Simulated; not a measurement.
Input

```yaml
crystal:
  lattice:
    - [8.21131916, 0.0, 0.0]
    - [-4.10565958, 7.1112109911, 0.0]
    - [0.0, 0.0, 4.8933275313]
  atoms:
    - { symbol: Rb, position: [1.0, 1.0, 1.0] }
    - { symbol: Rb, position: [0.3333333333, 0.6666666667, 0.5] }
    - { symbol: Rb, position: [0.6666666667, 0.3333333333, 0.5] }
hamiltonian:
  xc: r2scan
  pseudopotentials:
    kind: paw
    paw:
      Rb: "pseudopotentials/Rb.paw"
basis:
  ecutwfc: 500
  fft_grid_basis: typed
kpoints:
  mp_grid: { grid: [6, 6, 9], shift: [0, 0, 0] }
magnetization:
  spin_polarized: false
scf:
  occupations: { method: fermi_dirac, width: 0.1 }
```

and its output:

```
Engine: dft, x86_64-unknown-linux-gnu
Pseudopotentials: kind: paw
Pseudopotential: Rb, paw, valence charge 9, recommended cutoff 500 eV (meta_gga) 
Functional definition: r2SCAN
  parameter k0 = 0.174
  parameter k1 = 0.065
  parameter a1 = 4.9479
  exchange = r2scan_x(k0 = k0, k1 = k1, a1 = a1)
  correlation = r2scan_c
Crystal: 3 atoms, lattice volume = 285.733 Å³
Basis set: ecut = 500 eV, 7283 PW (Γ), exchange–correlation on 240×240×144 points (64 copies of the dense FFT grid, shifted against one another)
Bands: 18, of which v1, the nominal top of the filled ones, is band 14 counted from 1 (13 counted from 0)
Symmetry: 24 space group operations
Space group: P6/mmm (ITA 191), of the structure as read, at distance tolerance 6.6e-5 Å
k-points: 35 of 324
Non-local potential: Rb, projectors of the file, l = 0: 3, l = 1: 2, l = 2: 2
PAW form: soft (Blöchl's): semilocal exchange-correlation on the pseudo side does not see the compensation charge
PAW frozen core: Rb, regenerated for the run's functional (the file was generated under x = pbe(κ = 0.804, μ = 0.2195149727645171), c = pbe(β = 0.06672455060314922))
PAW one-centre angular grid: Rb, 302 points (default); XC on 160 Gauss nodes
Initial density: superposition of atomic densities (neutral atoms: chi_scale 0, normalization atom), corrected by the library's trained network
Initial wavefunctions: pseudopotential atomic-orbital guess
Functional: x = r2scan, c = r2scan; τ floored in thin density (d = 2e-4 eV/Å³)
SCF iter   1: F=—  HF=-9833.992815 eV  |F-HF|=—  |Δ(HF+E_count)|=         —  Δρ=2.29e-3  dr2=7.50e-3  dr2_τ=1.77e-3  ethr=1.77e-3  ⟨swp⟩=8.1  Hψ=3440  notcnv=0
SCF iter   2: F=—  HF=-9834.002336 eV  |F-HF|=—  |Δ(HF+E_count)|=   9.52e-3  Δρ=1.46e-3  dr2=3.63e-3  dr2_τ=2.35e-4  ethr=2.78e-5  ⟨swp⟩=2.1  Hψ=1527  notcnv=0
SCF iter   3: F=—  HF=-9834.007366 eV  |F-HF|=—  |Δ(HF+E_count)|=   5.03e-3  Δρ=2.89e-4  dr2=4.30e-4  dr2_τ=3.72e-5  ethr=1.34e-5  ⟨swp⟩=2.0  Hψ=1011  notcnv=0
SCF iter   4: F=—  HF=-9834.007414 eV  |F-HF|=—  |Δ(HF+E_count)|=   4.80e-5  Δρ=9.19e-5  dr2=1.22e-4  dr2_τ=1.17e-5  ethr=1.59e-6  ⟨swp⟩=3.0  Hψ=1111  notcnv=0
SCF iter   5: F=—  HF=-9834.007426 eV  |F-HF|=—  |Δ(HF+E_count)|=   1.22e-5  Δρ=5.15e-5  dr2=6.66e-6  dr2_τ=2.03e-6  ethr=4.51e-7  ⟨swp⟩=2.1  Hψ=957  notcnv=0
SCF iter   6: F=—  HF=-9834.007516 eV  |F-HF|=—  |Δ(HF+E_count)|=   9.03e-5  Δρ=1.11e-5  dr2=5.56e-7  dr2_τ=3.85e-8  ethr=2.47e-8  ⟨swp⟩=2.0  Hψ=1043  notcnv=0
SCF iter   7: F=—  HF=-9834.007516 eV  |F-HF|=—  |Δ(HF+E_count)|=   1.75e-7  Δρ=8.31e-6  dr2=1.38e-7  dr2_τ=4.65e-8  ethr=3.70e-10  ⟨swp⟩=3.0  Hψ=1593  notcnv=0
SCF iter   8: F=-9834.007516 eV  HF=-9834.007516 eV  |F-HF|=3.50e-8  |Δ(HF+E_count)|=   5.85e-8  Δρ=1.96e-6  dr2=2.43e-8  dr2_τ=1.94e-9  ethr=3.70e-10  ⟨swp⟩=2.1  Hψ=1253  notcnv=0
SCF 1 converged in 8 iterations: F = -9834.007516 eV  dr2 = 2.43e-8
SCF converged after 8 iterations
Free energy (F): -9834.007516 eV
Harris-Foulkes:  -9834.007516 eV  (|F-HF|=3.50e-8)
Internal energy: -9833.920761 eV  (E = F + TS)
E sigma→0 (E₀):  -9833.964139 eV
Entropy (-TS):   -0.086755 eV (-28.918 meV/atom)
Fermi energy:    1.819334 eV
--- Per-component energies (eV) ---
  E_band       = -380.030521
  E_kinetic    = 573.781228
  E_local      = -2155.465609  (includes V_loc(G=0)·N_el)
  E_nonlocal   = 517.432846
  E_hartree    = 609.015297
  E_xc         = -368.980330
  E_vxc        = -446.139648  (∫ρ·V_xc dr)
  E_paw        = -7904.447281  (= ΣΔE_a)
  E_vpaw       = -112.542340  (= ΣTr[D̂ρ^β])
  E_aug_tail   = -0.000001  (compensation charges beyond the density's cutoff)
  E_vtau       = 24.875272  (kinetic-family band-sum trace: ∫τ·v_τ [+ j·A + Jᵃ·Aᵃ] dr)
  E_ewald      = -1104.816129
  E_core_change = -0.440782  (= ΣΔE_core)
  E_smearing   = -0.086755  (= −TS)
  E_closure    = 0.000000  (closes the sum)
  Σ components = -9834.007516   (vs F -9834.007516, Δ=0.00e0)
```

Launched by

```sh
dft run input.yaml --threads 1 --pin off --max-ram 3584MiB --backend cpu --events-out ev --progress --plain --runs-dir out
```

On 1 thread of Intel(R) Xeon(R) Platinum 8259CL CPU @ 2.50GHz (Skylake/Cascade Lake) (shared host) this took about 29 s of wall time and 29 s of CPU time.
